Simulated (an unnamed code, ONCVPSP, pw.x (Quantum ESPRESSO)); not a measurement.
Nd (Z = 60): does the ONCV potential hold in the solid?

- Element: Nd (Z = 60)
- Generator: ONCVPSP 4.0.1
- Type: optimised norm-conserving Vanderbilt (ONCV)
- Functional: PBEsol
- Relativity: scalar-relativistic
- Frozen core: [Kr] 4d10
- Valence charge: 14
- Reference configuration: 4f4 5s2 5p6 6s2
- Partial waves: 5s+6s: rc 2.30 bohr, ncon 4, nbas 7, qcut 6.8 1/bohr, 2 projectors; 5p: rc 1.85 bohr, ncon 4, nbas 8, qcut 3.9 1/bohr, 2 projectors, debl 2.7 Ha; d scattering state at 0.05 Ha: rc 2.05 bohr, ncon 4, nbas 7, qcut 4.3 1/bohr, 2 projectors, debl 3.2 Ha; 4f: rc 1.80 bohr, ncon 5, nbas 9, qcut 9.8 1/bohr, 1 projector
- Local potential: polynomial inside 1.45 bohr (lpopt 4, dvloc0 0 Ha)
- Core correction: Teter function, fcfact 6, rcfact 1.25

Atomic tests: cutoffs needed: 43 Ha and 59 Ha (the cutoffs (Ha) at which the residual kinetic energy of the hardest occupied pseudo-wave falls to 1 and 0.1 mHa per electron); ghost test: no bound ghost flagged; GHOST(+) flagged for s at 127.8 eV; configuration tests: tests left out (the all-electron energies of this program are off by 10 to 40 meV for near-neutral 4f atoms).

Crystal test: fcc Nd in pw.x 7.5, no spin, 13³ k-points, Fermi–Dirac smearing 0.01 Ry, cutoffs 140/560 Ry. The reference is all-electron LAPW (unnamed code) with the same functional, mesh and smearing; V0 and B0 come from Birch–Murnaghan fits to the pressures at five volumes. Errors are pseudo minus all-electron; Δ is the rms difference of the E(V) curves that follow from these fits, minima aligned, over ±6 % about the mean V0. Mesh and smearing are coarse, so the numbers serve the comparison and aren't converged zero-temperature values; the lattice is a test structure that the element need not adopt. Spin polarisation and strong correlation are left out, which matters for this element.

```tsv
V (Å³/atom)	P all-electron (GPa)	P pseudo (GPa)
19.828	2.67	3.77
20.350	1.24	2.15
20.872	0.03	0.78
21.394	-1.00	-0.40
21.916	-1.88	-1.43
```

All-electron: a0 = 4.372 Å (V0 = 20.89 Å³/atom), B0 = 44.7 GPa.

Pseudopotential: mean pressure error (GPa): +0.77; a0 (Å): 4.394; a0 error (%): +0.51; B0 error (%): +5.5; Δ (meV/atom): 3.3. This is a poor potential for the solid. Atomic configuration tests: tests left out (the all-electron energies of this program are off by 10 to 40 meV for near-neutral 4f atoms).

Problem. At the middle volume, how do free energy and pressure move when the wave cutoff is lowered (ecutrho kept at four times it)?

Solution.

```
cutoff (Ry)  shift of F (meV/atom)  shift of P (GPa)
         63                +6024.0           -252.42
         84                 +240.8            -12.85
        112                  +33.0             -2.00
```

The 8 pw.x runs together took about 11 min on one core of a shared server CPU.
